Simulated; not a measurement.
A 15-atom cell of La₂Y₄O₉ built on the B-type structure (relaxed group Cm), relaxed with r2SCAN. The symmetry is Cm (No. 8, monoclinic); conventional cell a = 14.246 Å, b = 3.564 Å, c = 8.858 Å, β = 99.4°, 14.79 Å³ an atom. Y is surrounded by 7 O at 2.24–2.81 Å; Y is surrounded by 7 O at 2.24–2.79 Å; Y is surrounded by 6 O at 2.21–2.50 Å; Y is surrounded by 7 O at 2.21–2.91 Å; La is surrounded by 7 O at 2.34–2.73 Å; La is surrounded by 6 O at 2.32–2.61 Å; O is surrounded by 4 Y at 2.42–2.53 Å and 1 La at 2.42 Å; O is surrounded by 1 Y at 2.21 Å and 3 La at 2.32–2.34 Å (further sites aren't listed).

```cif
data_structure
_symmetry_space_group_name_H-M 'P 1'
_symmetry_Int_Tables_number 1
_cell_length_a 7.3428
_cell_length_b 7.3428
_cell_length_c 8.8581
_cell_angle_alpha 99.162
_cell_angle_beta 99.162
_cell_angle_gamma 28.093
_cell_volume 221.86
loop_
_atom_site_label
_atom_site_type_symbol
_atom_site_fract_x
_atom_site_fract_y
_atom_site_fract_z
_atom_site_occupancy
Y1 Y 0.36469 0.36469 0.51025 1
Y2 Y 0.63724 0.63724 0.49176 1
Y3 Y 0.96980 0.96980 0.18317 1
Y4 Y 0.31218 0.31218 0.85934 1
La1 La 0.69651 0.69651 0.14434 1
La2 La 0.03977 0.03977 0.80514 1
O1 O 0.86993 0.86993 0.71433 1
O2 O 0.18440 0.18440 0.97075 1
O3 O 0.19645 0.19645 0.63712 1
O4 O 0.52063 0.52063 0.63259 1
O5 O 0.45374 0.45374 0.32450 1
O6 O 0.51007 0.51007 0.00658 1
O7 O 0.83420 0.83420 0.02145 1
O8 O 0.78750 0.78750 0.39824 1
O9 O 0.12288 0.12288 0.30043 1
```

3 runs of a plane-wave code on this cell differ in the functional (and in the settings that go with it). Levels are in eV from each run's valence top; v1 is the last filled band, c1 the first empty one.

Run A, mean stress -1.1 GPa (compression positive):
```tsv
point	v2	v1	c1	c2
Γ	-0.11	-0.03	6.28	6.53
C	-0.13	-0.03	6.94	7.12
Y₂	-0.31	-0.08	5.98	6.71
M₂	-0.26	-0.04	6.28	6.58
```

Run B, mean stress -1.1 GPa (compression positive):
```tsv
point	v2	v1	c1	c2
Γ	-0.11	-0.04	5.53	5.78
C	-0.13	-0.03	6.18	6.37
Y₂	-0.31	-0.08	5.22	5.95
M₂	-0.26	-0.04	5.52	5.83
```

Run C, mean stress 0.0 GPa (compression positive):
```tsv
point	v2	v1	c1	c2
Γ	-0.14	-0.05	4.46	4.68
C	-0.14	-0.02	5.07	5.20
Y₂	-0.33	-0.08	4.18	4.85
M₂	-0.28	-0.05	4.44	4.76
```

**Question.** Match the runs to r2SCAN, HSE06, PBE0.

**Answer.** A is PBE0, B is HSE06, C is r2SCAN. In order of the gap: r2SCAN 4.18, HSE06 5.22, PBE0 5.98 eV. The stress vanishes for r2SCAN, which relaxed the cell.

The calculation is spin-unpolarised, and the structure need not be a phase that has been made.

The runs are scalar-relativistic, without spin-orbit coupling.

The program warns that its thresholds are loose for a hybrid's stress.

The meshes of the hybrids are coarse, so their gaps aren't converged to the digits shown.

Wall times with 15 atoms in the input: PBE band structure, 8.1 s; r2SCAN single point, 22 s; r2SCAN relaxation, 50 s; PBE relaxation, 97 s; PBE0 single point, 1.8 min; HSE06 single point, 2 min. They ran on one NVIDIA H100 GPU, with 2 threads of AMD EPYC 7R13 (Zen 3). Each time covers all that its run computed. The hosts were shared, and the program was a development build.
